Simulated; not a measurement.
**NiTe2: how the settings move a single-point run**

How sensitive is a single-point run of NiTe2 to its settings? A reference run comes first, then three runs with altered input. The cell is built on a prototype (CdI2 type) and needn't be the phase found in nature.

Computed with an electronic-structure code (reference: DFT, HSE06, plane waves, PAW, unless a step's input says otherwise).

4 further runs of the same task are left out: 1 for a known fault of the program, 3 that didn't finish.

## 1. The structure to begin with

The structure is trigonal, space group P-3m1 (No. 164). The conventional cell has a = 3.844 Å, b = 3.844 Å, c = 5.313 Å, α = 90.00°, β = 90.00°, γ = 120.00°. Around Ni (site symmetry -3m) lie 6 Te at 2.57 Å. Around Te (site symmetry 3m) lie 3 Ni at 2.57 Å.

Structure file:

```
CELL_PARAMETERS angstrom
3.84415 0.00000 0.00000
-1.92207 3.32913 0.00000
0.00000 0.00000 5.31288
ATOMIC_POSITIONS crystal
Ni 0.00000 0.00000 0.00000
Te 0.33333 0.66667 0.24526
Te 0.66667 0.33333 0.75474
```

## 2. The reference run

File input.yaml:

```yaml
crystal:
  lattice:
    - [3.8441491712, 0.0, 0.0]
    - [-1.9220745856, 3.3291308382, 0.0]
    - [0.0, 0.0, 5.3128833848]
  atoms:
    - { symbol: Ni, position: [0.0, 0.0, 0.0] }
    - { symbol: Te, position: [0.3333333333, 0.6666666667, 0.2452616589] }
    - { symbol: Te, position: [0.6666666667, 0.3333333333, 0.7547383411] }
kpoints:
  mp_grid: { grid: [6, 6, 2] }
hamiltonian:
  xc: hse06
scf:
  occupations: { method: fermi_dirac, width: 0.02 }
  n_extra_bands: 4
output:
  forces: true
  stress: true
  eigenvalues: true
```

On the command line:

```bash
$ dft run input.yaml --threads 4 --pin off --max-ram 3686MiB --backend cpu --events-out ev --progress --plain --runs-dir out
```

## 3. Changed: exchange pbe, correlation pbe, coeff 0.4, omega 0.5

input.yaml, as its differences from that of step 2:

```diff
@@ -12,3 +12,3 @@
 hamiltonian:
-  xc: hse06
+  xc: { exchange: pbe, correlation: pbe, exx: { coeff: 0.4, omega: 0.5 } }
 scf:
```

## 4. Changed: exchange pbe, correlation pbe, coeff 0.15, omega 0.3

input.yaml, as its differences from that of step 2:

```diff
@@ -12,3 +12,3 @@
 hamiltonian:
-  xc: hse06
+  xc: { exchange: pbe, correlation: pbe, exx: { coeff: 0.15, omega: 0.3 } }
 scf:
```

## 5. Changed: occupations.width 0.001

input.yaml, as its differences from that of step 2:

```diff
@@ -14,3 +14,3 @@
 scf:
-  occupations: { method: fermi_dirac, width: 0.02 }
+  occupations: { method: fermi_dirac, width: 0.001 }
   n_extra_bands: 4
```

What does the calculation give? Wanted: for each run, ending; energy change; pressure; gap; force.

The runs gave:

| run | ending | energy change | pressure (GPa) | gap (eV) | force (eV/Å) | cycles | time |
| --- | --- | --- | --- | --- | --- | --- | --- |
| reference | converged | 0 | -0.7 | 0.00 | 0.02 | 41 | 17 s |
| 1: exchange pbe, correlation pbe, coeff 0.4, omega 0.5 | converged | not comparable | -0.5 | 0.00 | 0.00 | 37 | 17 s |
| 2: exchange pbe, correlation pbe, coeff 0.15, omega 0.3 | converged | not comparable | 0.6 | 0.00 | 0.10 | 29 | 14 s |
| 3: occupations.width 0.001 | converged | +0.6 meV/atom (σ→0) | -0.7 | 0.00 | 0.01 | 54 | 20 s |

Residual by cycle in the longest SCF loop of each run; runs are numbered as in the table. The quantity is the density residual dr2, in eV.

| cycle | reference | run 1 | run 2 | run 3 |
| --- | --- | --- | --- | --- |
| 1 | 2.4e-4 | 2.13 | 0.425 | 3.7e-5 |
| 2 | 7.0e-6 | 31.8 | 8.26 | 1.6e-6 |
| 4 | 9.8e-7 | 0.00881 | 9.4e-4 | 1.5e-6 |
| 5 | 2.9e-6 | 0.134 | 0.0307 | 3.8e-7 |
| 6 | 1.4e-7 | 0.00308 | 2.4e-4 | 1.2e-7 |
| 8 | 4.3e-6 | 0.00142 | 2.4e-4 | 9.9e-8 |
| 9 | 5.6e-8 | 1.2e-4 | 2.3e-5 | 8.5e-8 |
| 11 | 5.9e-11 | 2.5e-5 | 2.7e-6 | 1.3e-8 |
| 12 | - | 9.9e-6 | 5.5e-7 | 1.2e-8 |
| 13 | - | - | - | 1.3e-8 |
| 15 | - | - | - | 2.2e-8 |
| 16 | - | - | - | 4.2e-10 |

What this shows: «occupations.width 0.001» moves the energy by +0.6 meV/atom. The reference leaves spin out although Ni can carry a moment, so its state need not be the lowest.

Time and hardware: 4 of the runs behind this (inputs of 3 atoms) needed 14 to 20 s of wall time each, on 4 threads (processor not recorded). For example: HSE06 single point, 17 s. The program was a development build.
